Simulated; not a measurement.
Equation of state of germanium, fcc

Theory: DFT, PBEsol, plane waves (420 eV) with PAW, scalar-relativistic. (PAW data from PBE, frozen cores regenerated.)

The cell is scaled uniformly from the relaxed one, with fractional coordinates and shape fixed. Energies are extrapolated to zero smearing, pressures are those at the given smearing. Magnetic state: spin not included.

```json
{"V (Å³/atom)": "16.292", "E − E₀ (meV/atom)": "82.1", "P (GPa)": "12.71"}
{"V (Å³/atom)": "17.033", "E − E₀ (meV/atom)": "35.7", "P (GPa)": "7.70"}
{"V (Å³/atom)": "17.773", "E − E₀ (meV/atom)": "9.7", "P (GPa)": "3.69"}
{"V (Å³/atom)": "18.514", "E − E₀ (meV/atom)": "0.3", "P (GPa)": "0.43"}
{"V (Å³/atom)": "19.254", "E − E₀ (meV/atom)": "4.3", "P (GPa)": "-2.24"}
{"V (Å³/atom)": "19.995", "E − E₀ (meV/atom)": "19.7", "P (GPa)": "-4.46"}
{"V (Å³/atom)": "20.736", "E − E₀ (meV/atom)": "44.4", "P (GPa)": "-6.27"}
```

Question: Fit a third-order Birch-Murnaghan equation.

Answer: V₀ = 18.64 Å³/atom, B₀ = 72 GPa, B₀′ = 3.9.

Cost: 7 timed runs behind this (PBEsol equation of state) took 0.75 to 0.95 s of wall time each (median 0.89 s), on 2 threads of Arm Neoverse V2. The hosts were shared with other jobs. The program was a development build.
